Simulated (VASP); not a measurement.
# GeS in VASP: one cell, several levels of theory, part 2 of 2

The system is GeS, a lower-symmetry cell derived from the rocksalt prototype, a generated structure that needn't be the ground state.

VASP 6.6.1, plane waves, PAW. Earlier steps stand in the parts before.

## 3. Single point with r2SCAN

File INCAR:

```
ENCUT = 520.000000
SIGMA = 0.020000
EDIFF = 1.00e-07
ALGO = Normal
METAGGA = R2SCAN
PREC = Accurate
IBRION = -1
ISIF = 2
ISMEAR = -1
NBANDS = 17
NELM = 120
NSW = 0
LASPH = .TRUE.
LCHARG = .FALSE.
LWAVE = .FALSE.
LREAL = .FALSE.
```

File KPOINTS:

```
KPOINTS created by Atomic Simulation Environment
0
Gamma
8 8 8
0 0 0
```

File KPOINTS_OPT:

```
special points
7
Reciprocal
0.0000000000 0.0000000000 0.0000000000 1
0.5000000000 0.0000000000 0.5000000000 1
0.6250000000 0.2500000000 0.6250000000 1
0.3750000000 0.3750000000 0.7500000000 1
0.5000000000 0.5000000000 0.5000000000 1
0.5000000000 0.2500000000 0.7500000000 1
0.5000000000 0.4750000000 0.5250000000 1
```

File POSCAR:

```
Ge S
 1.0000000000000000
     0.0358663575000000    2.6967186120000002    2.6967186120000002
     2.6967186120000002    0.0358663575000000    2.6967186120000002
     2.7325849695000000    2.7325849695000000    0.0000000000000000
 Ge  S
   1   1
Cartesian
  0.0000000000000000  0.0000000000000000  0.0000000000000000
  2.7325849695000004  2.7325849695000004  2.6967186120000002
```

Started as:

```
$ mpirun -np 1 vasp_std
```

Standard output, without the iteration lines:

```text
POSCAR found type information on POSCAR GeS
 POSCAR found :  2 types and       2 ions
 -----------------------------------------------------------------------------
|                                                                             |
|                                                                             |
|     You enforced a specific xc type in the INCAR file but a different       |
|     I HOPE YOU KNOW WHAT YOU ARE DOING!                                     |
|                                                                             |
 -----------------------------------------------------------------------------

 LDA part: xc-table for (None), standard interpolation
 POSCAR, INCAR and KPOINTS ok, starting setup
 FFT: planning ... GRIDC
 FFT: planning ... GRID_SOFT
 FFT: planning ... GRID
 WAVECAR not read
 entering main loop
 Start KPOINTS_OPT (optional k-point list driver)
k-point batch [1-7\7]
```

OSZICAR:

```text
N       E                     dE             d eps       ncg     rms          rms(c)
DAV:   1     0.103051065034E+03    0.10305E+03   -0.10442E+04  3561   0.263E+03
DAV:   2    -0.105778423951E+02   -0.11363E+03   -0.10896E+03  3518   0.475E+02
DAV:   3    -0.247753618333E+02   -0.14198E+02   -0.14083E+02  3873   0.104E+02
DAV:   4    -0.251421496841E+02   -0.36679E+00   -0.36638E+00  4056   0.166E+01
DAV:   5    -0.251479004022E+02   -0.57507E-02   -0.57500E-02  4145   0.244E+00    0.659E+00
DAV:   6    -0.221451346565E+02    0.30028E+01   -0.66056E-01  3676   0.101E+01    0.481E+00
DAV:   7    -0.221532334985E+02   -0.80988E-02   -0.12425E-01  4128   0.297E+00    0.189E+00
DAV:   8    -0.221572470872E+02   -0.40136E-02   -0.10909E-02  4263   0.106E+00    0.261E-01
DAV:   9    -0.221576017029E+02   -0.35462E-03   -0.93241E-04  4245   0.284E-01    0.118E-01
DAV:  10    -0.221576587969E+02   -0.57094E-04   -0.22264E-04  4642   0.211E-01    0.349E-02
DAV:  11    -0.221576817565E+02   -0.22960E-04   -0.34864E-05  3969   0.537E-02    0.319E-02
DAV:  12    -0.221576783737E+02    0.33829E-05   -0.16315E-05  4415   0.696E-02    0.549E-03
DAV:  13    -0.221576785024E+02   -0.12873E-06   -0.89557E-07  4170   0.101E-02    0.116E-03
DAV:  14    -0.221576783272E+02    0.17516E-06   -0.17804E-07  2057   0.714E-03    0.518E-04
DAV:  15    -0.221576783042E+02    0.22988E-07   -0.21567E-08  1947   0.107E-03
   1 F= -.22157678E+02 E0= -.22157596E+02  d E =-.164494E-03
       N       E                     dE             ncg
DAV:   1     0.252296176816E+04   -0.48217E+04      256
DAV:   2     0.171607519057E+04   -0.80689E+03      262
DAV:   3     0.160619138702E+04   -0.10988E+03      275
DAV:   4     0.160312651504E+04   -0.30649E+01      328
DAV:   5     0.160308023749E+04   -0.46278E-01      290
DAV:   6     0.160307885549E+04   -0.13820E-02      320
DAV:   7     0.160307880019E+04   -0.55291E-04      331
DAV:   8     0.160307879830E+04   -0.18978E-05      303
DAV:   9     0.160307879822E+04   -0.80689E-07      274
```

Parts of OUTCAR:

```text
k-points           NKPTS =     95   k-points in BZ     NKDIM =     95   number of bands    NBANDS=     17

   NELECT =      20.0000    total number of electrons

   dimension x,y,z NGX =    28 NGY =   28 NGZ =   30
   dimension x,y,z NGXF=    56 NGYF=   56 NGZF=   60

  energy-cutoff  :      520.00
  volume of cell :       39.22
      direct lattice vectors                 reciprocal lattice vectors
     0.035866358  2.696718612  2.696718612    -0.187909719  0.187909719  0.185410520
     2.696718612  0.035866358  2.696718612     0.187909719 -0.187909719  0.185410520
     2.732584969  2.732584969  0.000000000     0.182976927  0.182976927 -0.185410520

 k-points in reciprocal lattice and weights: KPOINTS created by Atomic Simulation Env
   0.00000000  0.00000000  0.00000000       0.002
   0.12500000  0.00000000  0.00000000       0.008
   0.25000000  0.00000000  0.00000000       0.008
   0.37500000  0.00000000  0.00000000       0.008
   0.50000000  0.00000000  0.00000000       0.004
   0.12500000  0.12500000  0.00000000       0.004
   0.25000000  0.12500000  0.00000000       0.008
   0.37500000  0.12500000  0.00000000       0.008
[... 87 more k-points ...]

 E-fermi :   6.5555

 k-point     1 :       0.0000    0.0000    0.0000
  band No.  band energies     occupation
      1     -19.7988      2.00000
      2     -19.7984      2.00000
      3     -19.7936      2.00000
      4     -19.7927      2.00000
      5     -19.7920      2.00000
      6      -9.7782      2.00000
      7       1.0974      2.00000
      8       3.0493      2.00000
      9       3.1831      2.00000
     10       3.3285      2.00000
     11      10.9352      0.00000
     12      10.9750      0.00000
     13      11.0341      0.00000
     14      12.3859      0.00000
     15      12.5990      0.00000
     16      12.8000      0.00000
     17      14.8051      0.00000

 k-point     2 :       0.1250    0.0000    0.0000
  band No.  band energies     occupation
      1     -19.7991      2.00000
      2     -19.7990      2.00000
      3     -19.7926      2.00000
      4     -19.7921      2.00000
      5     -19.7914      2.00000
      6      -9.5953      2.00000
      7       0.0330      2.00000
      8       3.0616      2.00000
      9       3.2304      2.00000
     10       4.0661      2.00000
     11       9.9148      0.00000
     12       9.9581      0.00000
     13      10.0574      0.00000
     14      12.8628      0.00000
     15      12.8709      0.00000
     16      13.1533      0.00000
     17      16.2623      0.00000

 k-point     3 :       0.2500    0.0000    0.0000
  band No.  band energies     occupation
      1     -19.8008      2.00000
      2     -19.8005      2.00000
      3     -19.7916      2.00000
      4     -19.7898      2.00000
      5     -19.7886      2.00000
      6      -9.0785      2.00000
      7      -1.7042      2.00000
      8       3.1196      2.00000
      9       3.2559      2.00000
     10       5.0457      2.00000
     11       8.4198      0.00000
     12       8.4200      0.00000
     13       8.6276      0.00000
     14      13.4561      0.00000
     15      14.1105      0.00000
     16      14.4364      0.00000
     17      19.0145      0.00000

 k-point     4 :       0.3750    0.0000    0.0000
  band No.  band energies     occupation
      1     -19.8027      2.00000
      2     -19.8021      2.00000
      3     -19.7912      2.00000
      4     -19.7869      2.00000
      5     -19.7854      2.00000
      6      -8.3752      2.00000
      7      -3.2573      2.00000
      8       3.2299      2.00000
      9       3.3261      2.00000
     10       5.7653      2.00000
     11       7.2973      0.00000
     12       7.2976      0.00000
     13       7.4589      0.00000
     14      14.8750      0.00000
     15      16.0100      0.00000
     16      16.3793      0.00000
     17      19.8929      0.00000

 k-point     5 :       0.5000    0.0000    0.0000
  band No.  band energies     occupation
      1     -19.8035      2.00000
      2     -19.8028      2.00000
      3     -19.7910      2.00000
      4     -19.7856      2.00000
      5     -19.7841      2.00000
      6      -7.9673      2.00000
      7      -3.9652      2.00000
      8       3.2978      2.00000
      9       3.3738      2.00000
     10       6.3882      1.99954
     11       6.5299      1.56598
     12       6.8772      0.00000
     13       6.9927      0.00000
     14      16.3880      0.00000
     15      17.7782      0.00000
     16      17.8703      0.00000
     17      18.4782      0.00000

 k-point     6 :       0.1250    0.1250    0.0000
  band No.  band energies     occupation
      1     -19.8006      2.00000
      2     -19.7977      2.00000
      3     -19.7933      2.00000
      4     -19.7920      2.00000
      5     -19.7905      2.00000
      6      -9.5393      2.00000
      7      -0.0699      2.00000
      8       2.7011      2.00000
      9       2.9961      2.00000
     10       4.6341      2.00000
     11       8.4730      0.00000
     12      10.8361      0.00000
     13      10.9069      0.00000
     14      11.7076      0.00000
     15      13.7003      0.00000
     16      14.0689      0.00000
     17      15.0518      0.00000

 k-point     7 :       0.2500    0.1250    0.0000
  band No.  band energies     occupation
      1     -19.8025      2.00000
      2     -19.7981      2.00000
      3     -19.7931      2.00000
      4     -19.7894      2.00000
      5     -19.7888      2.00000
      6      -9.1395      2.00000
      7      -1.2411      2.00000
      8       2.4815      2.00000
      9       2.8759      2.00000
     10       5.0259      2.00000
     11       7.6131      0.00000
     12      10.0590      0.00000
     13      10.0948      0.00000
     14      11.8817      0.00000
     15      14.8798      0.00000
     16      15.0657      0.00000
     17      16.8174      0.00000

 k-point     8 :       0.3750    0.1250    0.0000
  band No.  band energies     occupation
      1     -19.8041      2.00000
      2     -19.8000      2.00000
      3     -19.7917      2.00000
      4     -19.7870      2.00000
      5     -19.7865      2.00000
      6      -8.4932      2.00000
      7      -2.6983      2.00000
      8       2.5032      2.00000
      9       2.7577      2.00000
     10       4.6776      2.00000
     11       7.7201      0.00000
     12       8.7786      0.00000
     13       9.1651      0.00000
     14      13.0043      0.00000
     15      16.4476      0.00000
     16      16.6675      0.00000
     17      19.6869      0.00000

 k-point     9 :       0.5000    0.1250    0.0000
  band No.  band energies     occupation
      1     -19.8045      2.00000
      2     -19.8019      2.00000
      3     -19.7904      2.00000
      4     -19.7854      2.00000
      5     -19.7853      2.00000
      6      -7.9311      2.00000
      7      -3.6968      2.00000
      8       2.3970      2.00000
      9       2.7829      2.00000
     10       4.7220      2.00000
     11       7.5399      0.00000
     12       7.7233      0.00000
     13       9.0280      0.00000
     14      14.9070      0.00000
     15      17.5117      0.00000
     16      17.9514      0.00000
     17      18.4461      0.00000

 k-point    10 :      -0.3750    0.1250    0.0000
  band No.  band energies     occupation
      1     -19.8033      2.00000
      2     -19.8026      2.00000
      3     -19.7904      2.00000
      4     -19.7865      2.00000
      5     -19.7849      2.00000
      6      -8.0589      2.00000
      7      -3.4940      2.00000
      8       2.0750      2.00000
      9       3.2094      2.00000
     10       5.3011      2.00000
     11       7.0296      0.00000
     12       7.1687      0.00000
     13       9.5675      0.00000
     14      14.8606      0.00000
     15      15.9128      0.00000
     16      17.9414      0.00000
     17      19.2922      0.00000

 k-point    11 :      -0.2500    0.1250    0.0000
  band No.  band energies     occupation
      1     -19.8019      2.00000
      2     -19.8011      2.00000
      3     -19.7912      2.00000
      4     -19.7893      2.00000
      5     -19.7862      2.00000
      6      -8.7079      2.00000
      7      -2.2943      2.00000
      8       2.0681      2.00000
      9       3.4879      2.00000
     10       5.6860      2.00000
     11       7.0762      0.00000
     12       7.3681      0.00000
     13      10.2319      0.00000
     14      13.5426      0.00000
     15      14.0788      0.00000
     16      17.0759      0.00000
     17      17.9385      0.00000

[... the tables of k-points 12 to 95 left out ...]

  Total       -0.0059482     -0.0059482     -0.0243618     -0.1950751      0.0000000      0.0000000
  in kB       -0.2430181     -0.2430181     -0.9953129     -7.9698917      0.0000000      0.0000000
  external PRESSURE =      -0.4937830 kB  Pullay stress =       0.0000000 kB

 POSITION                                       TOTAL-FORCE (eV/Angst)
 -----------------------------------------------------------------------------------
      0.00000      0.00000      0.00000        -0.000000      0.000000     -0.000000
      2.73258      2.73258      2.69672         0.000000      0.000000      0.000000
 -----------------------------------------------------------------------------------
    total drift:                               -0.000000      0.000000      0.000000

  FREE ENERGIE OF THE ION-ELECTRON SYSTEM (eV)
  ---------------------------------------------------
  free  energy   TOTEN  =       -22.1576783042 eV

  energy  without entropy=      -22.1575138107  energy(sigma->0) =      -22.15759606
```

Hardware: 1 MPI rank of Intel Xeon 6975P-C, shared host.

The levels at the points of KPOINTS_OPT are read from vasprun.xml.

Band energies at the special points (eV, zero at the top of v, the last band that the electrons fill by count):

```csv
point,v−1,v,c,c+1
Γ,-3.40,-3.25,4.35,4.39
X,-5.25,-5.25,2.67,5.70
U,-4.69,-3.73,3.34,3.39
K,-4.54,-3.69,3.40,3.46
L,-3.10,0.00,0.12,0.48
W,-6.62,-1.74,1.09,5.16
```

At the r2SCAN level the bands overlap by 0.05 eV: a metal or semimetal. The pressure is -0.05 GPa; the forces vanish within 0.01 eV/Å.

## 4. Results

This closing draws on all 2 parts.

| level | gap (eV) | pressure (GPa) | unnamed code: gap (eV) | unnamed code: pressure (GPa) |
| --- | --- | --- | --- | --- |
| PBE | 0.05 | 1.44 | 0.05 | 1.47 |
| r2SCAN | -0.05 | -0.05 | -0.05 | 0.07 |

A negative gap is an overlap of bands.

In words: The gap runs from -0.05 eV (r2SCAN) to 0.05 eV (PBE). At this one volume the pressure spans 0.0 GPa (r2SCAN) to 1.4 GPa (PBE): PBE wants the largest cell and r2SCAN the smallest. The two programs agree on the gap within 0.01 eV, far less than the spread between functionals. Each program uses its own PAW datasets and cutoff.

Wall-clock times with 2 atoms in the input: PBE single point, 26 s; r2SCAN single point, 1.8 min. They ran on one MPI rank of Intel Xeon 6975P-C. Each time covers all that its run computed. The machines were shared, so the times are rough.
